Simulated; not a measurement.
MgI2 built on the CdCl2 prototype, relaxed with r2SCAN+rVV10, was run in a plane-wave code under altered settings. All numbers are computed, without spin polarisation but where a row says otherwise.

```
CELL_PARAMETERS angstrom
2.07868 1.20013 6.89235
-2.07868 1.20013 6.89235
0.00000 -2.40025 6.89235
ATOMIC_POSITIONS crystal
Mg 0.00000 0.00000 0.00000
I 0.25269 0.25269 0.25269
I 0.74731 0.74731 0.74731
```

The base run's other keys:
```yaml
kpoints:
  mp_grid: { grid: [4, 4, 4] }
hamiltonian:
  xc: hse06
scf:
  occupations: { method: fixed }
  n_extra_bands: 4
```

It takes 15 iterations with 1991 plane waves at 420 eV and 13 k points, and leaves a mean stress of +0.53 GPa. The gap over this mesh is 4.198 eV. It ran on 4 threads of Arm Neoverse V2, with other jobs on the host.

Outcomes, with energy and stress as changes against the base:
```tsv
setting	outcome	ΔF (meV/atom)	Δ mean stress (GPa)	gap on the mesh (eV)	iterations	wall time
PBE hybrid, exx coeff 0.2, omega 0.1 1/Å	converged	–	+0.1	4.269	15	17 s
PBE hybrid, exx coeff 0.4, omega 0.3 1/Å	converged	–	-0.3	4.440	16	18 s
PBE hybrid, exx coeff 0.1, omega 0.1 1/Å	converged	–	+0.4	3.761	13	15 s
PBE hybrid, exx coeff 0.75, unscreened	converged	–	-1.3	8.328	21	21 s
scf.exx.max_outer_iter: 1	refused	–	–	–	–	0.72 s
scf.mixing.beta: 1.0	converged	0.0	0.0	4.198	17	17 s
```
A dash marks a value that wasn't obtained or can't be compared. Stress is positive in compression. The base took 17 s.

- PBE hybrid, exx coeff 0.2, omega 0.1 1/Å. That is 20 % exact exchange, screened with ω = 0.1 1/Å, against HSE06's 25 % screened at 0.208 1/Å. The mean stress moves by +0.1 GPa and the gap on the mesh by +0.071 eV (to 4.269). Totals of different functionals aren't comparable. The program warns that on this mesh the truncation of the exchange isn't bounded, so part of the change can be an error of the mesh.
- PBE hybrid, exx coeff 0.4, omega 0.3 1/Å. That is 40 % exact exchange, screened with ω = 0.3 1/Å, against HSE06's 25 % screened at 0.208 1/Å. The mean stress moves by -0.3 GPa and the gap on the mesh by +0.243 eV (to 4.440). Totals of different functionals aren't comparable.
- PBE hybrid, exx coeff 0.1, omega 0.1 1/Å. That is 10 % exact exchange, screened with ω = 0.1 1/Å, against HSE06's 25 % screened at 0.208 1/Å. The mean stress moves by +0.4 GPa and the gap on the mesh by -0.437 eV (to 3.761). Totals of different functionals aren't comparable. The program warns that on this mesh the truncation of the exchange isn't bounded, so part of the change can be an error of the mesh.
- PBE hybrid, exx coeff 0.75, unscreened. That is 75 % exact exchange, at all ranges, against HSE06's 25 % screened at 0.208 1/Å. The mean stress moves by -1.3 GPa and the gap on the mesh by +4.130 eV (to 8.328). Totals of different functionals aren't comparable.
- scf.exx.max_outer_iter: 1. The input is refused before any iteration. Error: invalid value for `scf.exx.max_outer_iter`: an exchange loop that starts behind the semilocal warm-up accepts no state before cycle 2, and this deck runs one: type 2 or more, or drop the key

Within 1 meV an atom, 0.1 GPa and 0.005 eV of the base stay: scf.mixing.beta: 1.0.

Spin-orbit coupling is left out, which matters wherever the heavy atoms make up the band edges.

The stress of a hybrid is loosely converged in these runs.
